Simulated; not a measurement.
# EuSi, relaxed from a CsCl-type start to space group P4/mmm (read at 0.02 Å)

The computed numbers are results of PBE, scalar-relativistic (collinear spin) in a plane-wave PAW code at 420 eV, 10×10×5 k-mesh, Gaussian smearing of 0.05 eV. The datasets are the program's generated set soft_2.

```
CELL_PARAMETERS angstrom
3.37217 0.00000 0.00000
0.00000 3.37217 0.00000
0.00000 0.00000 8.27115
ATOMIC_POSITIONS crystal
Eu 0.00000 0.00000 0.00000
Si 0.50000 0.50000 0.25000
Eu 0.00000 0.00000 0.50000
Si 0.50000 0.50000 0.75000
```

The cell came from substitution into a structure type; no database entry of this phase was matched, which doesn't show that none exists.

Magnetic state: antiferromagnetic, site spin moments Eu 6.70, -6.70 μB.

At this volume the pressure is -0.05 GPa.

The cell has space group P4/mmm (read at 0.01 Å). In it the stress is -0.06, -0.06, -0.03, 0.00, 0.00, 0.00 GPa and the largest force component 0.000 eV/Å. Each change below starts from this cell, without further relaxation. Stress is in GPa, positive in compression, in the order xx, yy, zz, yz, xz, xy; energies are counted from the cell above and are free energies with the smearing's entropy, which match forces and stress in a metal.

Problem. One atom was moved along a Cartesian axis, and these forces appeared. Which atom, and about how far?
| atom | Fx (eV/Å) | Fy | Fz |
| --- | --- | --- | --- |
| Eu1 | 0.000 | 0.000 | 0.260 |
| Si2 | 0.000 | 0.000 | 0.143 |
| Eu3 | 0.000 | 0.000 | 0.200 |
| Si4 | 0.000 | 0.000 | -0.603 |

Solution. Atom 4 (Si) is moved by 0.12 Å along z; the energy changes by 36.1 meV per cell.

Problem. What happens when atom 3 (Eu) is moved by 0.02 Å along z?

Solution. The energy changes by 1.0 meV per cell, and the force on it along the shift is -0.097 eV/Å (−F/u = 4.84 eV/Å²). Stress: -0.05, -0.05, -0.02, 0.00, 0.00, 0.00.
```
atom  Fx (eV/Å)     Fy      Fz
 Eu1      0.000  0.000   0.021
 Si2      0.000  0.000   0.037
 Eu3      0.000  0.000  -0.097
 Si4      0.000  0.000   0.039
```

Problem. What stress follows from an engineering strain of -2 % in zz, atoms carried along?

Solution. 0.74, 0.74, 1.93, 0.00, 0.00, 0.00 GPa; the energy changes by 11.4 meV per cell.
The change of the stress over the strain gives a clamped-atom stiffness of about 98 GPa for this component, a secant value that lies under the elastic constant in tension and over it in compression, by several per cent for each per cent of strain.
In a harmonic crystal the energy would rise by V(½Cε² − σ₀ε), with σ₀ the stress of the unstrained cell, = 11.2 meV, which matches.

Problem. What stress follows from an engineering strain of 1 % in yy, atoms carried along?

Solution. -0.44, -0.60, -0.38, 0.00, 0.00, 0.00 GPa; the energy changes by 1.9 meV per cell.
The change of the stress over the strain gives a clamped-atom stiffness of about 55 GPa for this component, a secant value that lies under the elastic constant in tension and over it in compression, by several per cent for each per cent of strain.
In a harmonic crystal the energy would rise by V(½Cε² − σ₀ε), with σ₀ the stress of the unstrained cell, = 1.9 meV, which matches.

Without a U the 4f levels of Eu lie too near the Fermi level, so their share of the states there, and what hangs on it, is overstated. Scalar-relativistic only: spin–orbit splittings of the heavy atoms' levels are missing. The run wasn't fully tested for a lower electronic state. Site moments are of spin, integrated over atomic spheres.

Cost: 5 timed runs behind this (inputs of 4 atoms) needed 20 to 64 s of wall time each (median 35 s), on 2 threads of Arm Neoverse V2. Launch command: `dft run input.yaml --threads 2 --pin off --max-ram 2662MiB --backend cpu --events-out ev --progress --plain --runs-dir out`. The hosts were shared, so the times are rough. The program was a development build.
